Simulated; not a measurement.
The system is FeO2, a sheet with vacuum.

```
Fe O
1.0
     3.58437    0.00000    0.00000
     0.00000    3.58437    0.00000
     0.00000    0.00000   23.80000
Fe O
1 2
Direct
  0.00000 0.00000 0.29412
  0.50000 0.00000 0.29412
  0.00000 0.50000 0.29412
```

The cell was built by a generator and needn't be a form met in nature.

Base run:

| Property | Result |
| --- | --- |
| Program | unnamed code |
| Functional | PBE |
| Potentials or basis | all-electron LAPW, scalar-relativistic |
| Cutoff | 478 eV (chosen from the basis error) |
| Basis error allowed | 0.002 eV/atom |
| k mesh | 8 × 8 × 1 |
| Occupations | fermi-dirac, width 0.05 eV |
| Spin | collinear spin, ferromagnetic start |
| Starting moments | [3.0, 0.0, 0.0] μB |

Its results: net moment 4.15 μB per cell; site moments Fe +2.80; O +0.45 μB.

Question: The run is repeated on the same cell with these changes: functional from PBE to LDA. What comes out?

Answer: Net moment 1.16 μB per cell; site moments Fe +0.98; O +0.03 μB.

Caveats: only a ferromagnetic start was run, and an antiferromagnetic order may lie lower in energy.

Timing: of two timed runs behind this (inputs of 3 atoms), the shorter took 89 s of wall time and the longer 1.7 min, on 4 threads of AMD EPYC 7R43 (Zen 3). Of these: LDA single point, 89 s. The hosts were shared, and the program was a development build.
